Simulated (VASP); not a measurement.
# Re (Cmce) in VASP: further runs

The runs below take Re through single point, with r2SCAN.

Program: VASP 6.6.1. These are calculated values, not measurements. Logs are shortened: lines on timing, memory, paths and dates and some standing lists are left out, and cuts for length are marked.

## Step 1: Starting point

The structure is orthorhombic, space group Cmce (No. 64). The conventional cell has a = 5.187 Å, b = 3.428 Å, c = 6.992 Å, α = 90.00°, β = 90.00°, γ = 90.00°. Re (site symmetry m) has 1 Re at 1.93 Å as nearest neighbours.

The cell was built by a generator and needn't be a form met in nature.

## Step 2: Single point, r2SCAN

Contents of POSCAR:

```
Re
1.0
    2.5932858359     -1.7139635538      0.0000000000
    2.5932858359      1.7139635538      0.0000000000
    0.0000000000      0.0000000000      6.9916844866
Re
4
Direct
    0.8500000000      0.1500000000      0.1170000000
    0.6500000000      0.3500000000      0.6170000000
    0.1500000000      0.8500000000      0.8830000000
    0.3500000000      0.6500000000      0.3830000000
```

Contents of INCAR.step1:

```
ALGO     = Normal         # electronic algorithm
EDIFF    = 1E-4           # SCF threshold, eV
ENCUT    = 520            # plane-wave cutoff, eV
GGA      = PE             # functional
ISMEAR   = 0              # smearing method
LASPH    = T              # aspherical terms in the spheres
LCHARG   = F              # write CHGCAR
LREAL    = F              # projectors in reciprocal space
LWAVE    = T              # write WAVECAR
NBANDS   = 22             # bands
NELM     = 100            # most SCF steps
PREC     = Accurate       # precision mode
SIGMA    = 0.1            # smearing width, eV
```

Contents of INCAR.step2:

```
ALGO     = Normal         # electronic algorithm
EDIFF    = 1E-7           # SCF threshold, eV
ENCUT    = 520            # plane-wave cutoff, eV
ISIF     = 2              # what is computed and relaxed
ISMEAR   = 0              # smearing method
ISTART   = 1            
LASPH    = T              # aspherical terms in the spheres
LCHARG   = F              # write CHGCAR
LMIXTAU  = T            
LREAL    = F              # projectors in reciprocal space
LWAVE    = F              # write WAVECAR
METAGGA  = R2SCAN         # meta-GGA
NBANDS   = 22             # bands
NELM     = 100            # most SCF steps
PREC     = Accurate       # precision mode
SIGMA    = 0.1            # smearing width, eV
```

Contents of KPOINTS:

```
k-points
0
Gamma
  6 6 4
```

Potentials or basis: VASP PAW PBE potentials, release 64 (Re).

On the command line:

```sh
$ cat potpaw_PBE.64/Re/POTCAR > POTCAR
$ cp INCAR.step1 INCAR
$ mpirun -np 1 vasp_std > vasp.out
$ cp INCAR.step2 INCAR
$ mpirun -np 1 vasp_std > vasp.out
```

OUTCAR:

```text
EDIFF = 1E-7
   ENCUT = 520
   ISIF = 2
   ISMEAR = 0
   ISTART = 1
   LASPH = T
   LREAL = F
   METAGGA = R2SCAN
   NELM = 100
   PREC = Accurate

 ion  position               nearest neighbor table
   1  0.850  0.150  0.117-   3 1.93   4 2.53   4 2.53   3 2.90   3 3.14   3 3.14   4 3.19   4 3.19

   2  0.650  0.350  0.617-   4 1.93   3 2.53   3 2.53   4 2.90   4 3.14   4 3.14   3 3.19   3 3.19

   3  0.150  0.850  0.883-   1 1.93   2 2.53   2 2.53   1 2.90   1 3.14   1 3.14   2 3.19   2 3.19

   4  0.350  0.650  0.383-   2 1.93   1 2.53   1 2.53   2 2.90   2 3.14   2 3.14   1 3.19   1 3.19

  LATTYP: Found a base centered orthorhombic cell.
 ALAT       =     3.4279271076
 B/A-ratio  =     1.5130344109
 C/A-ratio  =     2.0396246090

  Lattice vectors:

 A1 = (  -2.5932858359,  -1.7139635538,   0.0000000000)
 A2 = (   2.5932858359,  -1.7139635538,   0.0000000000)
 A3 = (   0.0000000000,   0.0000000000,   6.9916844866)

Analysis of symmetry for initial positions (statically):
=====================================================================
 Subroutine PRICEL returns:
 Original cell was already a primitive cell.

 Routine SETGRP: Setting up the symmetry group for a
 base centered orthorhombic supercell.

 Subroutine GETGRP returns: Found  8 space group operations
 (whereof  4 operations were pure point group operations)
 out of a pool of  8 trial point group operations.

The static configuration has the point symmetry C_2h.
 The point group associated with its full space group is D_2h.

Analysis of symmetry for dynamics (positions and initial velocities):
=====================================================================
 Subroutine PRICEL returns:
 Original cell was already a primitive cell.

 Routine SETGRP: Setting up the symmetry group for a
 base centered orthorhombic supercell.

 Subroutine GETGRP returns: Found  8 space group operations
 (whereof  4 operations were pure point group operations)
 out of a pool of  8 trial point group operations.

The dynamic configuration has the point symmetry C_2h.
 The point group associated with its full space group is D_2h.

 Subroutine INISYM returns: Found  8 space group operations
 (whereof  4 operations are pure point group operations),
 and found     1 'primitive' translations

----------------------------------------------------------------------------------------

[... 95 lines left out ...]
   NELM   =    100;   NELMIN=  2; NELMDL=  0     # of ELM steps
   EDIFF  = 0.1E-06   stopping-criterion for ELM
   LREAL  =      F    real-space projection
   EDIFFG = 0.1E-05   stopping-criterion for IOM
   NSW    =      0    number of steps for IOM
   IBRION =     -1    ionic relax: 0-MD 1-quasi-New 2-CG
   NFREE  =      0    steps in history (QN), initial steepest desc. (CG)
   ISIF   =      2    stress and relaxation
   ISYM   =      2    0-nonsym 1-usesym 2-fastsym
   POTIM  = 0.5000    time-step for ionic-motion
   TEBEG  =    0.0;   TEEND  =   0.0 temperature during run
   PSTRESS=    0.0 pullay stress
   NELECT =      28.0000    total number of electrons
   NUPDOWN=      -1.0000    fix difference up-down
   EMIN   =  10.00;   EMAX   =-10.00  energy-range for DOS
   EFERMI =   0.00;   METHOD = LEGACY
   ISMEAR =     0;   SIGMA  =   0.10  broadening in eV -4-tet -1-fermi 0-gaus
   EFERMI_NEDOS =   21; number of points for ismear=-14 and -15
   IALGO  =     38    algorithm
   IMIX   =      4    mixing-type and parameters
     AMIX     =   0.40;   BMIX     =  1.00
     AMIX_MAG =   1.60;   BMIX_MAG =  1.00
  volume/ion in A,a.u.               =      15.54       104.86
  Fermi-wavevector in a.u.,A,eV,Ry     =   1.254988  2.371583 21.429107  1.574995
  Thomas-Fermi vector in A             =   2.388766
   LORBIT       =      0    0 simple, 1 ext, 2 COOP (PROOUT), +10 PAW based schemes
   METAGGA = R2SCAN    functional components
   LHFCALC =     F    Hartree Fock is set to
   AEXX    =    0.0000 exact exchange contribution
   IVDW    =     0    specifies the selected vdW correction
   LEPSILON=     F    determine dielectric tensor
   LRPA    =     F    only Hartree local field effects (RPA)
 non-spin polarized calculation
 Gauss-broadening in eV      SIGMA  =   0.10
  energy-cutoff  :      520.00
  volume of cell :       62.15
 maximum number of plane-waves:      1690
   NGX = 11   NGY = 11   NGZ = 25

 number of electron      28.0000000 magnetization

 Free energy of the ion-electron system (eV)
  ---------------------------------------------------
  ext. energy  EPLUGINS =         0.00000000
  ---------------------------------------------------
  free energy    TOTEN  =      -200.62649991 eV

  energy without entropy =     -200.61346573  energy(sigma->0) =     -200.61998282

 E-fermi :   7.8029     XC(G=0): -14.3877

 val. band max:        7.7953383183   @ k =   0.0000   0.0000   0.2500
 cond. band min:       7.8037885966   @ k =  -0.1667   0.1667   0.2500
 fundamental gap:      0.0084502783
 Fermi energy:         7.8029243732

 k-point     1 :       0.0000    0.0000    0.0000
  band No.  band energies     occupation
      1      -2.5266      2.00000
      2      -0.3471      2.00000
      3      -0.2717      2.00000
      4       1.1539      2.00000
      5       2.1254      2.00000
      6       2.9069      2.00000
[... 589 lines left out ...]
     21      12.7670      0.00000
     22      12.8345      0.00000

 [... further k-points ...]

------------------------ aborting loop because EDIFF is reached ----------------------------------------

  FORCE on cell =-STRESS in cart. coord.  units (eV):
  Direction    XX          YY          ZZ          XY          YZ          ZX
  --------------------------------------------------------------------------------------
  -------------------------------------------------------------------------------------
  Total      -11.9364579     20.1716371     38.8877566      0.0000000      0.0000000      0.0000000
  in kB     -307.6962943    519.9815588   1002.4429910      0.0000000      0.0000000      0.0000000
  external PRESSURE =     404.9094185 kB  Pullay stress =       0.0000000 kB

 VOLUME and BASIS-vectors are now :
 -----------------------------------------------------------------------------
  energy-cutoff  :      520.00
  volume of cell :       62.15
      direct lattice vectors                 reciprocal lattice vectors
     2.593285836 -1.713963554  0.000000000     0.192805588 -0.291721489  0.000000000
     2.593285836  1.713963554  0.000000000     0.192805588  0.291721489  0.000000000
     0.000000000  0.000000000  6.991684487     0.000000000  0.000000000  0.143027049

 POSITION                                       TOTAL-FORCE (eV/Angst)
 -----------------------------------------------------------------------------------
      2.59329     -1.19977      0.81803         0.000000      6.787295      6.858719
      2.59329     -0.51419      4.31387         0.000000     -6.787295      6.858719
      2.59329      1.19977      6.17366         0.000000     -6.787295     -6.858719
      2.59329      0.51419      2.67782         0.000000      6.787295     -6.858719
 -----------------------------------------------------------------------------------
    total drift:                               -0.000000      0.000000      0.000000

  FREE ENERGIE OF THE ION-ELECTRON SYSTEM (eV)
  ---------------------------------------------------
  free  energy   TOTEN  =      -200.6264999126 eV

  energy  without entropy=     -200.6134657252  energy(sigma->0) =     -200.61998282
```

Wall time 2.2 min (1 thread of Intel Xeon Platinum 8488C (Sapphire Rapids), shared host); peak memory 0.2 GiB.

What came out:

```yaml
Free_energy: -200.6265 eV
Pressure: 40.5 GPa
Largest_force: 9.649 eV/Å
Band_gap_on_the_k_mesh: none (metal or under the smearing width)
```

Forces in eV/Å, atoms in the order of the input:
```
Re   0.000  6.787  6.859
Re   0.000 -6.787  6.859
Re   0.000 -6.787 -6.859
Re   0.000  6.787 -6.859
```

Stress tensor (GPa, compression positive):
```
-30.77   0.00   0.00
  0.00  52.00   0.00
  0.00   0.00 100.24
```

Caveat: the k mesh is coarse (spacing up to 0.37 Å⁻¹), so the values aren't converged; the pressure on the cell as given is tens of GPa; the PAW data sets were made with another functional, which shifts forces and pressure a little. The run has no spin-orbit coupling, so splittings on Re are missing.

## Step 3: Single point, r2SCAN

This run uses another cell than the first one, of 14.75 Å³/atom, 0.949 times its volume.

Contents of POSCAR:

```
Re
1.0
    1.9460663494     -1.9429828982      0.0000000000
    1.9460663494      1.9429828982      0.0000000000
    0.0000000000      0.0000000000      7.8015615585
Re
4
Direct
    0.7500016435      0.2499983565      0.1249972069
    0.7499983565      0.2500016435      0.6249972069
    0.2499983565      0.7500016435      0.8750027931
    0.2500016435      0.7499983565      0.3750027931
```

Contents of INCAR.step1:

```
ALGO = Normal
EDIFF = 1E-4
ENCUT = 520
GGA = PE
ISMEAR = 0
LASPH = True
LCHARG = False
LREAL = False
LWAVE = True
NBANDS = 22
NELM = 100
PREC = Accurate
SIGMA = 0.1
```

Contents of INCAR.step2:

```
ALGO = Normal
EDIFF = 1E-7
ENCUT = 520
ISIF = 2
ISMEAR = 0
ISTART = 1
LASPH = True
LCHARG = False
LMIXTAU = True
LREAL = False
LWAVE = False
METAGGA = R2SCAN
NBANDS = 22
NELM = 100
PREC = Accurate
SIGMA = 0.1
```

KPOINTS is that of step 2.

Potentials or basis: VASP PAW PBE potentials, release 64 (Re).

On the command line:

```sh
$ cat potpaw_PBE.64/Re/POTCAR > POTCAR
$ cp INCAR.step1 INCAR
$ mpirun -np 1 vasp_std > vasp.out
$ cp INCAR.step2 INCAR
$ mpirun -np 1 vasp_std > vasp.out
```

Wall time 1.9 min (1 thread of Intel Xeon Platinum 8488C (Sapphire Rapids), shared host); peak memory 0.19 GiB.

The run converged. Its results:

- Free energy: -209.6187 eV
- Pressure: 0.0 GPa
- Band gap on the k mesh: none (metal or under the smearing width)

Stress tensor (GPa, compression positive):
```
-0.10  0.00  0.00
 0.00  0.25  0.00
 0.00  0.00 -0.21
```

Levels at points of the mesh, in eV from the Fermi level:
```
           k point  band 11  band 12  band 13  band 14  band 15  band 16  band 17  band 18
(0.00, 0.00, 0.00)    -1.27    -1.27     0.37     0.37     0.37     0.37     1.36     1.44
(0.50, 0.00, 0.00)    -2.13    -2.13    -0.29    -0.29     0.12     0.12     1.05     1.05
(0.50, 0.50, 0.00)     0.28     0.28     2.85     2.88     3.97     3.97     4.65     4.66
(0.00, 0.00, 0.50)    -1.37    -1.37     0.32     0.32     0.33     0.33     1.76     1.76
(0.50, 0.00, 0.50)    -1.61    -1.61    -1.52    -1.52    -1.52    -1.52     2.77     2.77
(0.50, 0.50, 0.50)    -0.24    -0.24     2.25     2.25     2.26     2.26     4.72     4.72
```

Caveat: the k mesh is coarse (spacing up to 0.38 Å⁻¹), so the values aren't converged; the PAW data sets were made with another functional, which shifts forces and pressure a little. The run has no spin-orbit coupling, so splittings on Re are missing.

[end of part 1 of 2]
